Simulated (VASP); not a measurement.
# Mn (Pm-3n) in VASP: a series of runs

The runs below take Mn through single point, with PBEsol.

Everything below comes from runs of VASP 6.6.1. Logs are shortened: lines on timing, memory, paths and dates and some standing lists are left out, and cuts for length are marked.

### Step 1. Starting point

It takes space group Pm-3n (No. 223, cubic). The conventional cell has a = 4.367 Å, b = 4.367 Å, c = 4.367 Å, α = 90.00°, β = 90.00°, γ = 90.00°. Mn (site symmetry m-3) is surrounded by 12 Mn at 2.44 Å. Mn (site symmetry -4m2) is surrounded by 6 Mn at 2.18 to 2.44 Å.

The cell was built by a generator and needn't be a form met in nature.

### Step 2. Single point, PBEsol, collinear spin, typed start

Input file INCAR:

```
ALGO     = Fast           # electronic algorithm
EDIFF    = 1E-6           # SCF threshold, eV
ENCUT    = 520            # plane-wave cutoff, eV
GGA      = PS             # functional
ISIF     = 2              # what is computed and relaxed
ISMEAR   = 0              # smearing method
ISPIN    = 2              # spin polarisation
LASPH    = T              # aspherical terms in the spheres
LCHARG   = T              # write CHGCAR
LELF     = T              # ELF
LMAXMIX  = 4              # l up to which the mixer works
LORBIT   = 11             # projections on sites
LREAL    = F              # projectors in reciprocal space
LVHAR    = T            
LWAVE    = F              # write WAVECAR
MAGMOM   = 1.41 1.41 0.93 0.93 0.93 0.93 0.93 0.93 # initial moments
NBANDS   = 66             # bands
NELM     = 150            # most SCF steps
PREC     = Accurate       # precision mode
SIGMA    = 0.1            # smearing width, eV
```

Input file KPOINTS:

```
k-points
0
Gamma
  4 4 4
```

Input file POSCAR:

```
Mn
1.0
    4.3673267978      0.0000000000      0.0000000000
    0.0000000000      4.3673267978      0.0000000000
    0.0000000000      0.0000000000      4.3673267978
Mn
8
Direct
    0.5000000000      0.5000000000      0.5000000000
    0.0000000000      0.0000000000      0.0000000000
    0.2500000000      0.0000000000      0.5000000000
    0.5000000000      0.2500000000      0.0000000000
    0.5000000000      0.7500000000      0.0000000000
    0.7500000000      0.0000000000      0.5000000000
    0.0000000000      0.5000000000      0.7500000000
    0.0000000000      0.5000000000      0.2500000000
```

Potentials or basis: VASP PAW PBE potentials, release 64 (Mn_pv).

The run is started by

```bash
cat potpaw_PBE.64/Mn_pv/POTCAR > POTCAR
mpirun -np 1 vasp_std > vasp.out
```

OUTCAR:

```text
EDIFF = 1E-6
   ENCUT = 520
   GGA = PS
   ISIF = 2
   ISMEAR = 0
   ISPIN = 2
   LASPH = T
   LORBIT = 11
   LREAL = F
   NELM = 150
   PREC = Accurate

 ion  position               nearest neighbor table
   1  0.500  0.500  0.500-   3 2.44   4 2.44   5 2.44   6 2.44   7 2.44   8 2.44   4 2.44   5 2.44
                             3 2.44   6 2.44   7 2.44   8 2.44
   2  0.000  0.000  0.000-   3 2.44   4 2.44   5 2.44   6 2.44   7 2.44   8 2.44   3 2.44   6 2.44
                             7 2.44   8 2.44   4 2.44   5 2.44
   3  0.250  0.000  0.500-   6 2.18   6 2.18   1 2.44   2 2.44   1 2.44   2 2.44   8 2.67   5 2.67
                             4 2.67   5 2.67   4 2.67   7 2.67   8 2.67   7 2.67
   4  0.500  0.250  0.000-   5 2.18   5 2.18   1 2.44   1 2.44   2 2.44   2 2.44   8 2.67   3 2.67
                             3 2.67   6 2.67   6 2.67   7 2.67   7 2.67   8 2.67
   5  0.500  0.750  0.000-   4 2.18   4 2.18   1 2.44   1 2.44   2 2.44   2 2.44   8 2.67   3 2.67
                             3 2.67   6 2.67   6 2.67   7 2.67   7 2.67   8 2.67
   6  0.750  0.000  0.500-   3 2.18   3 2.18   1 2.44   2 2.44   1 2.44   2 2.44   8 2.67   4 2.67
                             4 2.67   5 2.67   5 2.67   7 2.67   8 2.67   7 2.67
   7  0.000  0.500  0.750-   8 2.18   8 2.18   1 2.44   2 2.44   2 2.44   1 2.44   3 2.67   4 2.67
                             5 2.67   3 2.67   6 2.67   6 2.67   4 2.67   5 2.67
   8  0.000  0.500  0.250-   7 2.18   7 2.18   1 2.44   2 2.44   2 2.44   1 2.44   3 2.67   4 2.67
                             5 2.67   3 2.67   6 2.67   6 2.67   4 2.67   5 2.67

  LATTYP: Found a simple cubic cell.
 ALAT       =     4.3673267978

  Lattice vectors:

 A1 = (   4.3673267978,   0.0000000000,   0.0000000000)
 A2 = (   0.0000000000,   4.3673267978,   0.0000000000)
 A3 = (   0.0000000000,   0.0000000000,   4.3673267978)

Analysis of symmetry for initial positions (statically):
=====================================================================
 Subroutine PRICEL returns:
 Original cell was already a primitive cell.

 Routine SETGRP: Setting up the symmetry group for a
 simple cubic supercell.

 Subroutine GETGRP returns: Found 48 space group operations
 (whereof 24 operations were pure point group operations)
 out of a pool of 48 trial point group operations.

The static configuration has the point symmetry T_h .
 The point group associated with its full space group is O_h .

Analysis of symmetry for dynamics (positions and initial velocities):
=====================================================================
 Subroutine PRICEL returns:
 Original cell was already a primitive cell.

 Routine SETGRP: Setting up the symmetry group for a
 simple cubic supercell.

 Subroutine GETGRP returns: Found 48 space group operations
 (whereof 24 operations were pure point group operations)
 out of a pool of 48 trial point group operations.

The dynamic configuration has the point symmetry T_h .
 The point group associated with its full space group is O_h .

Analysis of structural, dynamic, and magnetic symmetry:
=====================================================================
 Subroutine PRICEL returns:
 Original cell was already a primitive cell.

 Routine SETGRP: Setting up the symmetry group for a
 simple cubic supercell.

 Subroutine GETGRP returns: Found 48 space group operations
 (whereof 24 operations were pure point group operations)
 out of a pool of 48 trial point group operations.

The overall configuration has the point symmetry T_h .
 The point group associated with its full space group is O_h .

 Subroutine INISYM returns: Found 48 space group operations
 (whereof 24 operations are pure point group operations),
 and found     1 'primitive' translations

----------------------------------------------------------------------------------------

                                     Primitive cell

  volume of cell :      83.3004

  direct lattice vectors                    reciprocal lattice vectors
     4.367326798  0.000000000  0.000000000     0.228973019  0.000000000  0.000000000
     0.000000000  4.367326798  0.000000000     0.000000000  0.228973019  0.000000000
     0.000000000  0.000000000  4.367326798     0.000000000  0.000000000  0.228973019

  length of vectors
     4.367326798  4.367326798  4.367326798     0.228973019  0.228973019  0.228973019

  position of ions in fractional coordinates (direct lattice)
     0.500000000  0.500000000  0.500000000
     0.000000000  0.000000000  0.000000000
     0.250000000  0.000000000  0.500000000
     0.500000000  0.250000000  0.000000000
[... 67 lines left out ...]
   LNONCOLLINEAR =      F non collinear calculations
   LSORBIT =      F    spin-orbit coupling
   LASPH  =      T    aspherical Exc in radial PAW
   ENCUT  =  520.0 eV  38.22 Ry    6.18 a.u.   8.12  8.12  8.12*2*pi/ulx,y,z
   NELM   =    150;   NELMIN=  2; NELMDL= -5     # of ELM steps
   EDIFF  = 0.1E-05   stopping-criterion for ELM
   LREAL  =      F    real-space projection
   EDIFFG = 0.1E-04   stopping-criterion for IOM
   NSW    =      0    number of steps for IOM
   IBRION =     -1    ionic relax: 0-MD 1-quasi-New 2-CG
   NFREE  =      0    steps in history (QN), initial steepest desc. (CG)
   ISIF   =      2    stress and relaxation
   ISYM   =      2    0-nonsym 1-usesym 2-fastsym
   POTIM  = 0.5000    time-step for ionic-motion
   TEBEG  =    0.0;   TEEND  =   0.0 temperature during run
   PSTRESS=    0.0 pullay stress
   NELECT =     104.0000    total number of electrons
   NUPDOWN=      -1.0000    fix difference up-down
   EMIN   =  10.00;   EMAX   =-10.00  energy-range for DOS
   EFERMI =   0.00;   METHOD = LEGACY
   ISMEAR =     0;   SIGMA  =   0.10  broadening in eV -4-tet -1-fermi 0-gaus
   EFERMI_NEDOS =   21; number of points for ismear=-14 and -15
   IALGO  =     68    algorithm
   IMIX   =      4    mixing-type and parameters
     AMIX     =   0.40;   BMIX     =  1.00
     AMIX_MAG =   1.60;   BMIX_MAG =  1.00
  volume/ion in A,a.u.               =      10.41        70.27
  Fermi-wavevector in a.u.,A,eV,Ry     =   1.762802  3.331213 42.279718  3.107472
  Thomas-Fermi vector in A             =   2.831103
   LORBIT       =     11    0 simple, 1 ext, 2 COOP (PROOUT), +10 PAW based schemes
   GGA     = PS    functional components
   LHFCALC =     F    Hartree Fock is set to
   AEXX    =    0.0000 exact exchange contribution
   IVDW    =     0    specifies the selected vdW correction
   LEPSILON=     F    determine dielectric tensor
   LRPA    =     F    only Hartree local field effects (RPA)
 spin polarized calculation
 RMM-DIIS sequential band-by-band and
 Gauss-broadening in eV      SIGMA  =   0.10
  energy-cutoff  :      520.00
  volume of cell :       83.30
 maximum number of plane-waves:      2272
   NGX = 17   NGY = 17   NGZ = 17

 number of electron     104.0000036 magnetization       2.9962741

 Free energy of the ion-electron system (eV)
  ---------------------------------------------------
  ext. energy  EPLUGINS =         0.00000000
  ---------------------------------------------------
  free energy    TOTEN  =       -77.60144549 eV

  energy without entropy =      -77.53843880  energy(sigma->0) =      -77.56994214

 E-fermi :  10.9912     XC(G=0): -14.3721

 val. band max:       10.9907184904   @ k =   0.2500   0.2500   0.2500
 cond. band min:      11.0159177738   @ k =   0.5000   0.2500   0.0000
 fundamental gap:      0.0251992834
 Fermi energy:        10.9911573050

 spin component 1

 k-point     1 :       0.0000    0.0000    0.0000
  band No.  band energies     occupation
      1     -37.9372      1.00000
      2     -37.9372      1.00000
      3     -37.8331      1.00000
      4     -37.6491      1.00000
      5     -37.6491      1.00000
      6     -37.6491      1.00000
[... 659 lines left out ...]
     63      12.0453      0.00000
     64      12.0453      0.00000
 Fermi energy:        10.9911573050

 spin component 2

 k-point     1 :       0.0000    0.0000    0.0000
  band No.  band energies     occupation
      1     -37.6228      1.00000
      2     -37.6228      1.00000
      3     -37.5174      1.00000
      4     -37.2257      1.00000
      5     -37.2257      1.00000
      6     -37.2257      1.00000
[... 659 lines left out ...]
     63      12.4084      0.00000
     64      12.4084      0.00000
 [bands above 64 left out]

------------------------ aborting loop because EDIFF is reached ----------------------------------------

  FORCE on cell =-STRESS in cart. coord.  units (eV):
  Direction    XX          YY          ZZ          XY          YZ          ZX
  --------------------------------------------------------------------------------------
  -------------------------------------------------------------------------------------
  Total        0.5074250      0.5074250      0.5074250      0.0000000      0.0000000     -0.0000000
  in kB        9.7596747      9.7596747      9.7596747      0.0000000      0.0000000     -0.0000000
  external PRESSURE =       9.7596747 kB  Pullay stress =       0.0000000 kB

 VOLUME and BASIS-vectors are now :
 -----------------------------------------------------------------------------
  energy-cutoff  :      520.00
  volume of cell :       83.30
      direct lattice vectors                 reciprocal lattice vectors
     4.367326798  0.000000000  0.000000000     0.228973019  0.000000000  0.000000000
     0.000000000  4.367326798  0.000000000     0.000000000  0.228973019  0.000000000
     0.000000000  0.000000000  4.367326798     0.000000000  0.000000000  0.228973019

 POSITION                                       TOTAL-FORCE (eV/Angst)
 -----------------------------------------------------------------------------------
      2.18366      2.18366      2.18366         0.000000     -0.000000      0.000000
      0.00000      0.00000      0.00000         0.000000     -0.000000      0.000000
      1.09183      0.00000      2.18366         0.000000      0.000000      0.000000
      2.18366      1.09183      0.00000        -0.000000      0.000000     -0.000000
      2.18366      3.27550      0.00000         0.000000     -0.000000     -0.000000
      3.27550      0.00000      2.18366        -0.000000      0.000000     -0.000000
      0.00000      2.18366      3.27550         0.000000      0.000000     -0.000000
      0.00000      2.18366      1.09183        -0.000000     -0.000000      0.000000
 -----------------------------------------------------------------------------------
    total drift:                                0.000000     -0.000000      0.000000

  FREE ENERGIE OF THE ION-ELECTRON SYSTEM (eV)
  ---------------------------------------------------
  free  energy   TOTEN  =       -77.6014454850 eV

  energy  without entropy=      -77.5384388043  energy(sigma->0) =      -77.56994214

 total charge

# of ion       s       p       d       tot
------------------------------------------
    1        0.449   6.454   5.191  12.094
    2        0.449   6.454   5.191  12.094
    3        0.436   6.434   5.199  12.069
    4        0.436   6.434   5.199  12.069
    5        0.436   6.434   5.199  12.069
    6        0.436   6.434   5.199  12.069
    7        0.436   6.434   5.199  12.069
    8        0.436   6.434   5.199  12.069
--------------------------------------------------
tot          3.514  51.511  41.575  96.600

 magnetization (x)

# of ion       s       p       d       tot
------------------------------------------
    1       -0.002  -0.001   0.457   0.454
    2       -0.002  -0.001   0.457   0.454
    3       -0.002  -0.003   0.346   0.341
    4       -0.002  -0.003   0.346   0.341
    5       -0.002  -0.003   0.346   0.341
    6       -0.002  -0.003   0.346   0.341
    7       -0.002  -0.003   0.346   0.341
    8       -0.002  -0.003   0.346   0.341
--------------------------------------------------
tot         -0.016  -0.020   2.991   2.954
```

Run time: 1.8 min. Hardware: 1 thread of AMD EPYC 7R13 (Zen 3), shared host; peak memory 0.21 GiB.

Results:

- Free energy: -77.6014 eV
- Pressure: 1.0 GPa
- Band gap on the k mesh: none (metal or under the smearing width)
- Net moment: 3.00 μB per cell
- Site moments: Mn +0.45, +0.34 μB
- Valence electrons inside the program's atomic spheres: Mn 12.09, 12.07

Caveat: the PAW data sets were made with another functional, which shifts forces and pressure a little.

### Step 3. Single point, PBEsol

This run uses another cell than the first one: it holds 4 atoms, not 8.

Input file INCAR:

```
SYSTEM = Mn
PREC = Accurate ; ENCUT = 520
EDIFF = 1E-6 ; ISMEAR = 0
SIGMA = 0.1 ; LREAL = .False.
LASPH = .True. ; NELM = 100
ALGO = Fast ; ISIF = 2
LWAVE = .False. ; LCHARG = .False.
GGA = PS ; NBANDS = 34
```

Input file KPOINTS:

```
regular mesh
0
Gamma
  21 21 6
  0 0 0
```

Input file POSCAR:

```
Mn
1.0
    2.4534177585      0.0000000000      0.0000000000
   -1.2267088793      2.1247221049      0.0000000000
    0.0000000000      0.0000000000      7.9179604738
Mn
4
Direct
    0.0000000000      0.0000000000      0.0000000000
    0.0000000000      0.0000000000      0.5000000000
    0.3333333333      0.6666666667      0.7500000000
    0.6666666667      0.3333333333      0.2500000000
```

Potentials or basis: VASP PAW PBE potentials, release 64 (Mn_pv).

The run is started by

```bash
cat potpaw_PBE.64/Mn_pv/POTCAR > POTCAR
mpirun -np 1 vasp_std > vasp.out
```

OUTCAR:

```text
SYSTEM = Mn
   PREC = Accurate
   ENCUT = 520
   EDIFF = 1E-6
   ISMEAR = 0
   LREAL = .False.
   LASPH = .True.
   NELM = 100
   ISIF = 2
   GGA = PS

 ion  position               nearest neighbor table
   1  0.000  0.000  0.000-   3 2.43   4 2.43   3 2.43   4 2.43   4 2.43   3 2.43
   2  0.000  0.000  0.500-   3 2.43   4 2.43   3 2.43   4 2.43   4 2.43   3 2.43
   3  0.333  0.667  0.750-   1 2.43   2 2.43   1 2.43   2 2.43   1 2.43   2 2.43
   4  0.667  0.333  0.250-   1 2.43   2 2.43   1 2.43   2 2.43   1 2.43   2 2.43

  LATTYP: Found a hexagonal cell.
 ALAT       =     2.4534177585
 C/A-ratio  =     3.2273184811

  Lattice vectors:

 A1 = (   2.4534177585,   0.0000000000,   0.0000000000)
 A2 = (  -1.2267088793,   2.1247221049,   0.0000000000)
 A3 = (   0.0000000000,   0.0000000000,   7.9179604738)

Analysis of symmetry for initial positions (statically):
=====================================================================
 Subroutine PRICEL returns:
 Original cell was already a primitive cell.

 Routine SETGRP: Setting up the symmetry group for a
 hexagonal supercell.

 Subroutine GETGRP returns: Found 24 space group operations
[... 173 lines left out ...]
 E-fermi :  10.8488     XC(G=0): -14.4377

 val. band max:       10.8410089824   @ k =   0.2857   0.0000   0.0000
 cond. band min:      10.8489013440   @ k =   0.3333   0.2857   0.0000
 fundamental gap:      0.0078923616
 Fermi energy:        10.8488024982

 k-point     1 :       0.0000    0.0000    0.0000
  band No.  band energies     occupation
      1     -37.4308      2.00000
      2     -37.0278      2.00000
      3     -36.9476      2.00000
      4     -36.6516      2.00000
      5     -36.6516      2.00000
      6     -36.5962      2.00000
[... 877 lines left out ...]
     33      12.4038      0.00000
     34      12.8709      0.00000

 [... further k-points ...]

------------------------ aborting loop because EDIFF is reached ----------------------------------------

  FORCE on cell =-STRESS in cart. coord.  units (eV):
  Direction    XX          YY          ZZ          XY          YZ          ZX
  --------------------------------------------------------------------------------------
  -------------------------------------------------------------------------------------
  Total       -0.0084413     -0.0084413     -0.0398889      0.0000000      0.0000000      0.0000000
  in kB       -0.3276689     -0.3276689     -1.5483737      0.0000000      0.0000000      0.0000000
  external PRESSURE =      -0.7345705 kB  Pullay stress =       0.0000000 kB

 VOLUME and BASIS-vectors are now :
 -----------------------------------------------------------------------------
  energy-cutoff  :      520.00
  volume of cell :       41.27
      direct lattice vectors                 reciprocal lattice vectors
     2.453417759  0.000000000  0.000000000     0.407594669  0.235324892  0.000000000
    -1.226708879  2.124722105  0.000000000     0.000000000  0.470649784  0.000000000
     0.000000000  0.000000000  7.917960474     0.000000000  0.000000000  0.126295149

 POSITION                                       TOTAL-FORCE (eV/Angst)
 -----------------------------------------------------------------------------------
      0.00000      0.00000      0.00000        -0.000000      0.000000      0.000000
      0.00000      0.00000      3.95898        -0.000000      0.000000      0.000000
     -0.00000      1.41648      5.93847         0.000000      0.000000     -0.000000
      1.22671      0.70824      1.97949         0.000000      0.000000      0.000000
 -----------------------------------------------------------------------------------
    total drift:                               -0.000000      0.000000      0.000000

  FREE ENERGIE OF THE ION-ELECTRON SYSTEM (eV)
  ---------------------------------------------------
  free  energy   TOTEN  =       -38.8415003088 eV

  energy  without entropy=      -38.8181124668  energy(sigma->0) =      -38.82980639
```

It took 3.8 min on 1 thread of Intel Xeon Platinum 8488C (Sapphire Rapids), shared host; peak memory 0.29 GiB.

What came out:

```yaml
Free_energy: -38.8415 eV
Pressure: -0.1 GPa
Band_gap_on_the_k_mesh: none (metal or under the smearing width)
```

Caveat: the PAW data sets were made with another functional, which shifts forces and pressure a little; the run has no spin polarisation. Spin polarisation is off, so any magnetic state and its effect on volume and gap are missing.
